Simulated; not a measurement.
Level of theory: DFT PBE, scalar-relativistic, plane waves, PAW. All cells share a 420 eV cutoff and Γ-centred k meshes spaced at most about 0.3 Å⁻¹ (about 0.25 or finer for metals, 2π included). No spin polarisation.

All energies are static (0 K, no zero-point motion).

**Question.** Which of these relaxed structures of La5N is the lowest in energy?
A.

```cif
data_structure
_symmetry_space_group_name_H-M 'P6/mmm'
_symmetry_Int_Tables_number 191
_cell_length_a 6.2036
_cell_length_b 6.2036
_cell_length_c 9.0784
_cell_angle_alpha 90.000
_cell_angle_beta 90.000
_cell_angle_gamma 120.000
_cell_volume 302.57
loop_
_atom_site_label
_atom_site_type_symbol
_atom_site_symmetry_multiplicity
_atom_site_Wyckoff_symbol
_atom_site_fract_x
_atom_site_fract_y
_atom_site_fract_z
_atom_site_occupancy
La1 La 3 f 0.50000 0.00000 0.00000 1
La2 La 2 e 0.00000 0.00000 0.75968 1
N1 N 1 a 0.00000 0.00000 0.00000 1
```

B.

```cif
data_structure
_symmetry_space_group_name_H-M 'P6/mmm'
_symmetry_Int_Tables_number 191
_cell_length_a 5.2858
_cell_length_b 5.2858
_cell_length_c 6.7920
_cell_angle_alpha 90.000
_cell_angle_beta 90.000
_cell_angle_gamma 120.000
_cell_volume 164.34
loop_
_atom_site_label
_atom_site_type_symbol
_atom_site_symmetry_multiplicity
_atom_site_Wyckoff_symbol
_atom_site_fract_x
_atom_site_fract_y
_atom_site_fract_z
_atom_site_occupancy
La1 La 4 h 0.33333 0.66667 0.77785 1
La2 La 1 b 0.00000 0.00000 0.50000 1
N1 N 1 a 0.00000 0.00000 0.00000 1
```

C.

```cif
data_structure
_symmetry_space_group_name_H-M 'F-43m'
_symmetry_Int_Tables_number 216
_cell_length_a 9.1699
_cell_length_b 9.1699
_cell_length_c 9.1699
_cell_angle_alpha 90.000
_cell_angle_beta 90.000
_cell_angle_gamma 90.000
_cell_volume 771.07
loop_
_atom_site_label
_atom_site_type_symbol
_atom_site_symmetry_multiplicity
_atom_site_Wyckoff_symbol
_atom_site_fract_x
_atom_site_fract_y
_atom_site_fract_z
_atom_site_occupancy
La1 La 4 c 0.25000 0.25000 0.25000 1
La2 La 16 e 0.12386 0.37614 0.87614 1
N1 N 4 a 0.00000 0.00000 0.00000 1
```

**Answer.** A. The next of these, B, lies 267 meV/atom higher. Forms: A P6/mmm; B P6/mmm; C F-43m. Counting La atoms around N (those within 1.25 times the shortest such distance or 1.15 times the sum of covalent radii; a plus sign parts nearer from farther groups; the shortest distance is added where it is long for a bond): A has N 2+6; B has N 14 from 3.4 Å; C has N 16 from 3.8 Å. All come from invented guesses. The lowest form computed isn't among them: it has space group F-43m (No. 216), 41.5 Å³/atom and lies 153 meV/atom below the best shown. Even the lowest of the cells shown lies +0.38 eV/atom against the elements.

Cells relaxed within their symmetry can be saddle points. Some types were kept out of the candidates beforehand, so the set may lack a known form.
